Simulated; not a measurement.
**119Sn Mössbauer parameters in Sn7Ru3**

Cell: a structure deposited in the COD, its atoms then relaxed with PBE in this cell.

Space group Im-3m (No. 229); a = 9.3532 Å.

| site | Wyckoff | site symmetry | x | y | z |
| --- | --- | --- | --- | --- | --- |
| Sn1 | 12d | -4m.2 | 0.2500 | 0.0000 | 0.5000 |
| Sn7 | 16f | .3m | 0.1613 | 0.1613 | 0.1613 |
| Ru | 12e | 4m.m | 0.3451 | 0.0000 | 0.0000 |

One atom of each set is listed; the run and its k-mesh use a cell of 20 atoms with edges of 8.10, 8.10, 8.10 Å.

All values are calculated (DFT, r2SCAN, plane waves and PAW, scalar-relativistic, 500 eV cutoff, Γ-centred 5×5×5 k-points, Fermi–Dirac smearing 0.05 eV), not measured.

Isomer shifts (against SnO₂) follow from the electron density at the nucleus, δ = α(ρ − ρ₀), with α = 0.093 mm s⁻¹ a₀³ and ρ₀ = 183072.84 a₀⁻³ from a line fitted to 8 measured compounds at this level of theory (rms miss 0.14 mm/s). ΔE_Q = ½eQV_zz(1 + η²/3)^½ with Q = -0.132 b for the 23.9 keV state.

Sites: Sn1 (6 atoms; 4 Ru at 2.75 Å; also 4 Sn at 3.31 Å); Sn7 (8 atoms; 3 Ru at 2.74 Å, 4 Sn at 2.87–3.02 Å).

```csv
component,δ (mm/s),|ΔE_Q| (mm/s)
A,1.85,0.80
B,2.10,1.96
```

Task: Which site most likely gives which simulated component?

Result: By the calculation, A is Sn7, B is Sn1. The shifts of Sn1, Sn7 are in the range of covalently or intermetallically bonded tin.

The run finds no gap above 0.1 eV (a metal, or nearly one), so the gradients can move by 10 % or more with the k-mesh. Without spin–orbit coupling (the program notes it for Ru and Sn) the gradients can shift by some per cent, and by up to a factor of two, as the program warns. With these PAW files V_zz is typically within 2 to 3 % of all-electron values, but misses above 10 % occur on Sn.

Cost: the run behind this (20 atoms in its input) needed 2.8 min on one thread of Arm Neoverse V1. Launch command: `dft run input.yaml --threads 1 --pin off --max-ram 3072MiB --backend cpu --events-out ev --progress --plain --runs-dir out`. The host was shared, and the program was a development build.
